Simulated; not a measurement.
Theory: DFT PBE, scalar-relativistic, plane waves, PAW. Settings: cutoff 420 eV, Γ-centred meshes spaced at most about 0.3 Å⁻¹ (2π included), Gaussian smearing. No spin polarisation.

Each guess is relaxed in cell and atoms at zero pressure, on a coarse mesh first where it starts far from rest and then on a converged one. The steps can't lower the symmetry of the start, but it can rise. Energies are static (0 K, no zero-point motion).

Two unrelaxed guesses for Mg₂CdSe₃:

A.

```cif
data_structure
_symmetry_space_group_name_H-M 'P3m1'
_symmetry_Int_Tables_number 156
_cell_length_a 4.0676
_cell_length_b 4.0676
_cell_length_c 9.9635
_cell_angle_alpha 90.000
_cell_angle_beta 90.000
_cell_angle_gamma 120.000
_cell_volume 142.76
loop_
_atom_site_label
_atom_site_type_symbol
_atom_site_symmetry_multiplicity
_atom_site_Wyckoff_symbol
_atom_site_fract_x
_atom_site_fract_y
_atom_site_fract_z
_atom_site_occupancy
Mg1 Mg 1 c 0.66667 0.33333 0.33333 1
Mg2 Mg 1 b 0.33333 0.66667 0.66667 1
Cd1 Cd 1 a 0.00000 0.00000 0.00000 1
Se1 Se 1 a 0.00000 0.00000 0.25000 1
Se2 Se 1 c 0.66667 0.33333 0.58333 1
Se3 Se 1 b 0.33333 0.66667 0.91667 1
```

B.

```cif
data_structure
_symmetry_space_group_name_H-M 'I4/mmm'
_symmetry_Int_Tables_number 139
_cell_length_a 4.0676
_cell_length_b 4.0676
_cell_length_c 17.2573
_cell_angle_alpha 90.000
_cell_angle_beta 90.000
_cell_angle_gamma 90.000
_cell_volume 285.53
loop_
_atom_site_label
_atom_site_type_symbol
_atom_site_symmetry_multiplicity
_atom_site_Wyckoff_symbol
_atom_site_fract_x
_atom_site_fract_y
_atom_site_fract_z
_atom_site_occupancy
Mg1 Mg 4 e 0.50000 0.50000 0.16667 1
Cd1 Cd 2 a 0.00000 0.00000 0.00000 1
Se1 Se 4 e 0.50000 0.50000 0.33333 1
Se2 Se 2 b 0.50000 0.50000 0.00000 1
```

Question: Where do they end, and which end is lower?

Answer: A ends lower, by 70 meV/atom. A: P3m1 at 23.8 Å³/atom → P3m1 at 27.9 Å³/atom; B: I4/mmm at 23.8 Å³/atom → I4/mmm at 21.9 Å³/atom. Counting Se atoms around Cd and Mg (those within 1.25 times the shortest such distance or 1.15 times the sum of covalent radii, 1.27 where that leaves under three), the end of A has Mg 4, Cd 4 and the end of B has Mg 6, Cd 6. End of A. Conventional cell: a = 4.291 Å, c = 10.482 Å. Mg on its first site is surrounded by 4 Se at 2.60–2.61 Å; Cd has 4 Se at 2.66–2.68 Å; Se on its first site is surrounded by 3 Mg at 2.61 Å and 1 Cd at 2.68 Å; 3 more sites not described. End of B. Conventional cell: a = 3.955 Å, c = 16.805 Å. Around Mg lie 6 Se at 2.75–2.80 Å; Cd is surrounded by 6 Se at 2.80–2.85 Å; Se on a site of symmetry 4mm has 5 Mg at 2.75–2.80 Å and 1 Cd at 2.85 Å; 1 more site not described.

Ends held by symmetry can be saddle points. Neither end is the lowest form computed: that has Mg and Cd ordered on wurtzite sites, space group P6_3mc (No. 186) and lies 3 meV/atom below the better end. Some types were kept out of the candidates beforehand, so the set may lack a known form.
